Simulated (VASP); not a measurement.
Here is a VASP 6.6.1 calculation.

The input POSCAR:

```
PtSeS                                   
1.0
    3.6385059288      0.0000000000      0.0000000000
   -1.8192529594      3.1510385629     -0.0000000000
   -0.0000000000     -0.0000000000      4.6911575893
  Pt              Se              S             
     1     1     1
Direct
     0.0000000000000000    0.0000000000000000    0.0103124868668054
     0.6666666699999979    0.3333333300000021    0.7332034907862505
     0.3333333300000021    0.6666666699999979    0.2564840223469441
```

The input INCAR.step1:

```
SYSTEM = PtSeS
ALGO = Normal ; EDIFF = 1E-7
ENCUT = 520 ; GGA = PS
ISIF = 2 ; ISMEAR = 0
IVDW = 12 ; LASPH = .True.
LCHARG = .True. ; LMAXMIX = 4
LREAL = .False. ; LWAVE = .False.
NBANDS = 18 ; NELM = 80
PREC = Accurate ; SIGMA = 0.02
```

File KPOINTS.step1:

```
k-points
0
Gamma
  3 3 2
  0 0 0
```

INCAR.step2

```
SYSTEM = PtSeS
ALGO = Normal ; EDIFF = 1E-7
ENCUT = 520 ; GGA = PS
ICHARG = 11 ; ISIF = 2
ISMEAR = 0 ; IVDW = 12
LASPH = .True. ; LCHARG = .False.
LMAXMIX = 4 ; LREAL = .False.
LWAVE = .False. ; NBANDS = 18
NELM = 80 ; PREC = Accurate
SIGMA = 0.05
```

KPOINTS.step2

```
path GMKGALHA,LM,KH
15
line-mode
reciprocal
 0.0000000000  0.0000000000  0.0000000000  G
 0.5000000000  0.0000000000  0.0000000000  M

 0.5000000000  0.0000000000  0.0000000000  M
 0.3333333333  0.3333333333  0.0000000000  K

 0.3333333333  0.3333333333  0.0000000000  K
 0.0000000000  0.0000000000  0.0000000000  G

 0.0000000000  0.0000000000  0.0000000000  G
 0.0000000000  0.0000000000  0.5000000000  A

 0.0000000000  0.0000000000  0.5000000000  A
 0.5000000000  0.0000000000  0.5000000000  L

 0.5000000000  0.0000000000  0.5000000000  L
 0.3333333333  0.3333333333  0.5000000000  H

 0.3333333333  0.3333333333  0.5000000000  H
 0.0000000000  0.0000000000  0.5000000000  A

 0.5000000000  0.0000000000  0.5000000000  L
 0.5000000000  0.0000000000  0.0000000000  M

 0.3333333333  0.3333333333  0.0000000000  K
 0.3333333333  0.3333333333  0.5000000000  H
```

Potentials or basis: VASP PAW PBE potentials, release 64 (Pt, Se, S).

Launch:

```sh
$ cat potpaw_PBE.64/Pt/POTCAR potpaw_PBE.64/Se/POTCAR potpaw_PBE.64/S/POTCAR > POTCAR
$ cp INCAR.step1 INCAR
$ cp KPOINTS.step1 KPOINTS
$ mpirun -np 1 vasp_std > vasp.out
$ cp INCAR.step2 INCAR
$ cp KPOINTS.step2 KPOINTS
$ mpirun -np 1 vasp_std > vasp.out
```

Q: Estimate the dispersion energy per atom.

A: -0.425 eV.

Q: What does it give for the band gap along the path?

A: None (metal or under the smearing width).

Levels at the corners of the path, in eV from the Fermi level:
```
point  band 7  band 8  band 9  band 10  band 11  band 12  band 13  band 14  band 15  band 16
    Γ   -4.18   -2.57   -1.32    -1.32     0.42     1.16     1.16     3.17     4.71     7.23
    M   -4.17   -4.07   -3.57    -3.46    -3.03     0.63     2.51     5.15     6.12     7.11
    M   -4.17   -4.07   -3.57    -3.46    -3.03     0.63     2.51     5.15     6.12     7.11
    K   -4.92   -4.02   -2.59    -1.98    -1.81     0.00     0.14     4.11     7.40     8.24
    K   -4.92   -4.02   -2.59    -1.98    -1.81     0.00     0.14     4.11     7.40     8.24
    Γ   -4.18   -2.57   -1.32    -1.32     0.42     1.16     1.16     3.17     4.71     7.23
    Γ   -4.18   -2.57   -1.32    -1.32     0.42     1.16     1.16     3.17     4.71     7.23
    A   -4.25   -3.25   -1.97    -1.97    -1.63     2.43     2.43     5.01     6.61     6.61
    A   -4.25   -3.25   -1.97    -1.97    -1.63     2.43     2.43     5.01     6.61     6.61
    L   -3.66   -3.64   -3.28    -2.99    -1.39     0.70     1.65     4.63     5.05     7.60
    L   -3.66   -3.64   -3.28    -2.99    -1.39     0.70     1.65     4.63     5.05     7.60
    H   -4.79   -4.53   -3.75    -2.70    -2.54     1.96     2.50     6.47     7.61     7.78
    H   -4.79   -4.53   -3.75    -2.70    -2.54     1.96     2.50     6.47     7.61     7.78
    A   -4.25   -3.25   -1.97    -1.97    -1.63     2.43     2.43     5.01     6.61     6.61
    L   -3.66   -3.64   -3.28    -2.99    -1.39     0.70     1.65     4.63     5.05     7.60
    M   -4.17   -4.07   -3.57    -3.46    -3.03     0.63     2.51     5.15     6.12     7.11
    K   -4.92   -4.02   -2.59    -1.98    -1.81     0.00     0.14     4.11     7.40     8.24
    H   -4.79   -4.53   -3.75    -2.70    -2.54     1.96     2.50     6.47     7.61     7.78
```

Caveat: the k mesh is coarse (spacing up to 0.67 Å⁻¹), so the values aren't converged; the log is that of the step along the path at fixed density, whose energy, stress, charges and moments have no meaning; spin-orbit coupling is left out, which moves the levels of the heavy elements.

Timing: the PBEsol+D3(BJ) band structure behind this (3 atoms in its input) took 42 s on one MPI rank of Intel Xeon 6975P-C (Granite Rapids). The host was shared with other jobs, which can slow a run.
